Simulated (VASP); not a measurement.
**CuO: band structure with PBE**

The system is CuO.

```
CELL_PARAMETERS angstrom
2.83633 0.00000 0.00000
-1.41816 2.45633 0.00000
0.00000 0.00000 2.76811
ATOMIC_POSITIONS crystal
Cu 0.00000 0.00000 0.00000
O 0.66667 0.33333 0.50000
```

Measurements of this composition are mostly on another form, of space group No. 15.

```
Program                : VASP 6.6.1
Task                   : band structure
Functional             : PBE
Potentials or basis    : VASP PAW PBE potentials, release 64 (Cu, O_s)
Cutoff                 : 400 eV
k mesh                 : 11 × 11 × 10
Occupations            : fermi-dirac, width 0.05 eV
Spin                   : no spin polarisation
Further INCAR settings : ALGO = Normal; EDIFF = 1e-06; NBANDS = 16
```

```yaml
Pressure: -0.8 GPa
Band_gap_along_the_path: none (metal or under the smearing width)
```

Stress tensor (GPa, compression positive):
```
 2.62  0.00  0.00
 0.00  2.62  0.00
 0.00  0.00 -7.69
```

Levels at the corners of the path, in eV from the Fermi level:
| point | band 4 | band 5 | band 6 | band 7 | band 8 | band 9 | band 10 | band 11 | band 12 | band 13 |
| --- | --- | --- | --- | --- | --- | --- | --- | --- | --- | --- |
| Γ | -3.20 | -2.59 | -1.73 | -1.73 | -0.13 | -0.13 | 1.10 | 15.21 | 16.71 | 16.71 |
| M | -2.93 | -2.84 | -1.85 | -1.28 | -1.21 | 0.28 | 5.99 | 8.82 | 15.39 | 17.21 |
| M | -2.93 | -2.84 | -1.85 | -1.28 | -1.21 | 0.28 | 5.99 | 8.82 | 15.39 | 17.21 |
| K | -3.91 | -2.08 | -1.91 | -1.65 | -1.64 | 0.55 | 8.86 | 9.56 | 10.34 | 18.71 |
| K | -3.91 | -2.08 | -1.91 | -1.65 | -1.64 | 0.55 | 8.86 | 9.56 | 10.34 | 18.71 |
| Γ | -3.20 | -2.59 | -1.73 | -1.73 | -0.13 | -0.13 | 1.10 | 15.21 | 16.71 | 16.71 |
| Γ | -3.20 | -2.59 | -1.73 | -1.73 | -0.13 | -0.13 | 1.10 | 15.21 | 16.71 | 16.71 |
| A | -3.18 | -2.20 | -2.20 | -1.51 | -0.18 | -0.18 | 7.16 | 7.65 | 21.07 | 21.07 |
| A | -3.18 | -2.20 | -2.20 | -1.51 | -0.18 | -0.18 | 7.16 | 7.65 | 21.07 | 21.07 |
| L | -4.23 | -1.88 | -1.41 | -1.36 | -1.17 | 0.55 | 5.14 | 11.47 | 11.49 | 14.46 |
| L | -4.23 | -1.88 | -1.41 | -1.36 | -1.17 | 0.55 | 5.14 | 11.47 | 11.49 | 14.46 |
| H | -4.18 | -2.12 | -1.62 | -1.49 | -0.48 | 0.50 | 6.19 | 7.49 | 12.68 | 14.86 |
| H | -4.18 | -2.12 | -1.62 | -1.49 | -0.48 | 0.50 | 6.19 | 7.49 | 12.68 | 14.86 |
| A | -3.18 | -2.20 | -2.20 | -1.51 | -0.18 | -0.18 | 7.16 | 7.65 | 21.07 | 21.07 |
| L | -4.23 | -1.88 | -1.41 | -1.36 | -1.17 | 0.55 | 5.14 | 11.47 | 11.49 | 14.46 |
| M | -2.93 | -2.84 | -1.85 | -1.28 | -1.21 | 0.28 | 5.99 | 8.82 | 15.39 | 17.21 |
| K | -3.91 | -2.08 | -1.91 | -1.65 | -1.64 | 0.55 | 8.86 | 9.56 | 10.34 | 18.71 |
| H | -4.18 | -2.12 | -1.62 | -1.49 | -0.48 | 0.50 | 6.19 | 7.49 | 12.68 | 14.86 |

It took 14 s on 1 thread of Intel(R) Xeon(R) 6975P-C (Granite Rapids) (shared host), peak memory 0.14 GiB.

Caveat: an odd number of electrons without spin polarisation forces a metal; a magnetic or distorted state may lie lower; the run has no spin polarisation; semilocal functionals often make such compounds metallic where correlation or magnetic order opens a gap, which also shifts bond lengths.
